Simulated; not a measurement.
HfTe2 as a single layer and stacked, in the program: the sheet was relaxed with r2SCAN, the bulk with r2SCAN+rVV10. All cells are spin-unpolarised, without nuclear motion, and some may be hypothetical.

1T monolayer:
```
Hf Te
1.0
     4.02919    0.00000    0.00000
    -2.01460    3.48938    0.00000
     0.00000    0.00000   31.35191
Hf Te
1 2
Direct
  0.00000 0.00000 0.28706
  0.33333 0.66667 0.34205
  0.66667 0.33333 0.23208
```
Two periodic directions, a and b.

CdI2 type:
Space group P-3m1 (No. 164). a = 3.974 Å, b = 3.974 Å, c = 6.760 Å, α = 90.00°, β = 90.00°, γ = 120.00°
```
atom  site  symmetry       x       y       z
  Hf    1a      -3m.  0.0000  0.0000  0.0000
  Te    2d       3m.  0.3333  0.6667  0.2581
```

Bulk gaps (eV; d direct, i indirect): CdI2 type: r2SCAN none (overlap 0.23).

**Question.** What happens to the gap in the single layer?

**Answer.** r2SCAN 0.14 i (Γ → M) eV. With r2SCAN that is +0.37 eV against CdI2 type.

**Question.** How does the in-plane lattice length compare?

**Answer.** 4.029 Å in the sheet, 3.974 Å in CdI2 type (the functionals differ).

No spin-orbit coupling is included; it can move band edges with weight on the heavy atoms by tenths of an eV.

Overlapping bands make a metal at that level, for which these meshes are coarse; small forces, stresses and energy differences are uncertain. A small overlap in a semilocal functional can be an artefact that a hybrid or GW lifts.

Time and hardware: 8 timed runs behind this (inputs of 3 atoms) needed 4.2 to 60 s of wall time each (median 18 s), on 4 threads of AMD EPYC 7R43 (Zen 3) or Arm Neoverse V1. Among them: r2SCAN single point (2 runs), 9.2 to 20 s each; r2SCAN+rVV10 relaxation, 59 s; r2SCAN relaxation, 60 s. This isn't a like-for-like benchmark. The hosts were shared, so the times are rough. The program was a development build.
